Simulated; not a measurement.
Input

```yaml
crystal:
  lattice:
    - [2.7768706464, 0.0, 0.0]
    - [-1.3884353232, 2.4048405228, 0.0]
    - [0.0, 0.0, 4.4788142384]
  atoms:
    - { symbol: Re, position: [0.3333333333, 0.6666666667, 0.25] }
    - { symbol: Re, position: [0.6666666667, 0.3333333333, 0.75] }
hamiltonian:
  xc: pbe
  pseudopotentials:
    kind: paw
    paw:
      Re: "pseudopotentials/Re.paw"
basis:
  ecutwfc: 420
  fft_grid_basis: typed
kpoints:
  mp_grid: { grid: [6, 6, 4], shift: [0, 0, 0] }
magnetization:
  spin_polarized: false
scf:
  occupations: { method: fermi_dirac, width: 0.1 }
  lower_state_search: "off"
output:
  stress: true
```

and its output:

```
Engine: dft, x86_64-unknown-linux-gnu
Pseudopotentials: kind: paw
Pseudopotential: Re, paw, valence charge 15, recommended cutoff 420 eV (normal) 
Functional definition: PBE
  parameter kappa = 0.804
  parameter beta = 0.06672455060314922
  exchange = pbe_x(kappa = kappa, mu = beta*pi^2/3)
  correlation = pbe_c(beta = beta)
Crystal: 2 atoms, lattice volume = 29.909 Å³
Basis set: ecut = 420 eV, 579 PW (Γ)
Bands: 19, of which v1, the nominal top of the filled ones, is band 15 counted from 1 (14 counted from 0)
Symmetry: 24 space group operations
Space group: P63/mmc (ITA 194), of the structure as read, at distance tolerance 3.1e-5 Å
k-points: 21 of 144
Non-local potential: Re, projectors of the file, l = 0: 3, l = 1: 2, l = 2: 2, l = 3: 1
PAW form: soft (Blöchl's): semilocal exchange-correlation on the pseudo side does not see the compensation charge
PAW one-centre angular grid: Re, 590 points (default); XC on 64 Gauss nodes
Initial density: superposition of atomic densities (neutral atoms: chi_scale 0, normalization atom), corrected by the library's trained network
Initial wavefunctions: pseudopotential atomic-orbital guess
Functional: x = pbe(κ = 0.804, μ = 0.2195149727645171), c = pbe(β = 0.06672455060314922)
SCF iter   1: F=—  HF=-21736.183194 eV  |F-HF|=—  |Δ(HF+E_count)|=         —  Δρ=7.75e-3  dr2=6.31e-3  ethr=1.77e-3  ⟨swp⟩=5.1  Hψ=1733  notcnv=0
SCF iter   2: F=—  HF=-21736.185598 eV  |F-HF|=—  |Δ(HF+E_count)|=   2.40e-3  Δρ=4.58e-3  dr2=2.28e-3  ethr=2.10e-5  ⟨swp⟩=1.5  Hψ=629  notcnv=0
SCF iter   3: F=—  HF=-21736.186681 eV  |F-HF|=—  |Δ(HF+E_count)|=   1.08e-3  Δρ=2.59e-4  dr2=9.72e-6  ethr=7.60e-6  ⟨swp⟩=2.5  Hψ=539  notcnv=0
SCF iter   4: F=—  HF=-21736.186680 eV  |F-HF|=—  |Δ(HF+E_count)|=   9.12e-7  Δρ=7.09e-5  dr2=8.51e-7  ethr=3.24e-8  ⟨swp⟩=2.0  Hψ=669  notcnv=0
iter 5 did not close the SCF: its close was put off for the readings that it lacked (scf_convergence_deferred on its scf_iter line)
SCF iter   5: F=-21736.186680 eV  HF=-21736.186680 eV  |F-HF|=1.74e-9  |Δ(HF+E_count)|=   1.35e-7  Δρ=1.44e-5  dr2=2.86e-8  ethr=2.84e-9  ⟨swp⟩=2.0  Hψ=669  notcnv=0
SCF iter   6: F=-21736.186680 eV  HF=-21736.186680 eV  |F-HF|=1.13e-10  |Δ(HF+E_count)|=   5.53e-9  Δρ=2.69e-6  dr2=6.50e-10  ethr=9.54e-11  ⟨swp⟩=2.0  Hψ=1375  notcnv=0
SCF 1 converged in 6 iterations: F = -21736.186680 eV  dr2 = 6.50e-10
SCF converged after 6 iterations
Free energy (F): -21736.186680 eV
Harris-Foulkes:  -21736.186680 eV  (|F-HF|=1.13e-10)
Internal energy: -21736.137076 eV  (E = F + TS)
E sigma→0 (E₀):  -21736.161878 eV
Entropy (-TS):   -0.049604 eV (-24.802 meV/atom)
Fermi energy:    23.524671 eV
--- Per-component energies (eV) ---
  E_band       = -155.910360
  E_kinetic    = 1081.113470
  E_local      = -1541.722523  (includes V_loc(G=0)·N_el)
  E_nonlocal   = 96.755905
  E_hartree    = 551.269654
  E_xc         = -807.734354
  E_vxc        = -607.862021  (∫ρ·V_xc dr)
  E_paw        = -17317.832642  (= ΣΔE_a)
  E_vpaw       = -286.734513  (= ΣTr[D̂ρ^β])
  E_aug_tail   = -0.000151  (compensation charges beyond the density's cutoff)
  E_ewald      = -3797.986435
  E_smearing   = -0.049604  (= −TS)
  E_closure    = -0.000000  (closes the sum)
  Σ components = -21736.186680   (vs F -21736.186680, Δ=0.00e0)
--- Stress (GPa, compression-positive) ---
       -0.225908      -0.000000       0.000000
        0.000000      -0.225908       0.000000
        0.000000       0.000000       1.720079
  P = ⅓ Tr σ = 0.4228 GPa (4.228 kbar)
```

Launched by

```sh
dft run input.yaml --threads 1 --pin off --max-ram 3584MiB --backend cpu --events-out ev --progress --plain --runs-dir out
```

On 1 thread of Intel(R) Xeon(R) Platinum 8259CL CPU @ 2.50GHz (Skylake/Cascade Lake) (shared host) this took about 1.1 s of wall time and 1.1 s of CPU time.
